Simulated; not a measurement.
Theory: DFT PBE, scalar-relativistic, plane waves, PAW, and for the lanthanide a 4f-in-core norm-conserving potential. Settings: cutoffs of 660 to 690 eV as the potentials ask, Γ-centred meshes spaced at most about 0.3 Å⁻¹, and about 0.25 Å⁻¹ or finer for metals (2π included), Gaussian smearing. No spin polarisation in the final relaxations.

Each of these unrelaxed guesses is relaxed in cell and atoms within its symmetry. A guess keeps its type if space group and coordination stay and the shape of the cell changes little (axis ratios within about 15 %, angles within 6°); the volume may change.

1. Na3SmP2

```
Na Sm P
1.0
     5.36587    0.00000    0.00000
     0.00000    5.36587    0.00000
     0.00000    0.00000    5.38950
Na Sm P
3 1 2
Direct
  0.50000 0.00000 0.50000
  0.00000 0.50000 0.50000
  0.50000 0.50000 0.00000
  0.50000 0.50000 0.50000
  0.00000 0.00000 0.00000
  0.00000 0.00000 0.50000
```

2. Cs2NdSe

```
Cs Nd Se
1.0
     4.46477    0.00000    0.00000
    -2.23239    3.86661    0.00000
     0.00000    0.00000   16.96481
Cs Nd Se
4 2 2
Direct
  0.33333 0.66667 0.08820
  0.66667 0.33333 0.58820
  0.33333 0.66667 0.41180
  0.66667 0.33333 0.91180
  0.00000 0.00000 0.00000
  0.00000 0.00000 0.50000
  0.33333 0.66667 0.25000
  0.66667 0.33333 0.75000
```

Question: Which guesses survive the relaxation?

Answer: Guess 1 keeps its type.

```tsv
guess	kept	start group	end group	V start (Å³/atom)	V end	b/a and c/a, end over start	nearest neighbours start	nearest neighbours end
1	yes	P4/mmm	P4/mmm	25.9	32.6	1.00, 1.03	Na 2/4, P 2/6, Sm 6	Na 2/4, P 2/6, Sm 6
2	no	P6_3/mmc	P6_3/mmc	36.6	50.9	1.00, 1.91	Cs 4, Nd 6, Se 2	Cs 1, Nd 6, Se 2
```

Neighbours count within 15 % of an atom's shortest distance; end groups are read at 0.02 Å (0.05 Å in metals).

Cells relaxed within their symmetry can be saddle points.

The lanthanide is trivalent by construction, without f bands, f moments or other valences.

In counts of neighbours, a slash parts the counts of unlike sites.

Cost: of two of the runs behind this (PBE cell relaxation; inputs of 6 to 8 atoms), the shorter took 6.1 min of wall time and the longer 16 min, on one thread of Intel Xeon at 2.5 GHz (Skylake/Cascade Lake). Launch command: `dft run input.yaml --threads 1 --pin off --max-ram 2560MiB --backend cpu --events-out ev --progress --plain --runs-dir out`. The hosts were shared with other jobs. The program was a development build.
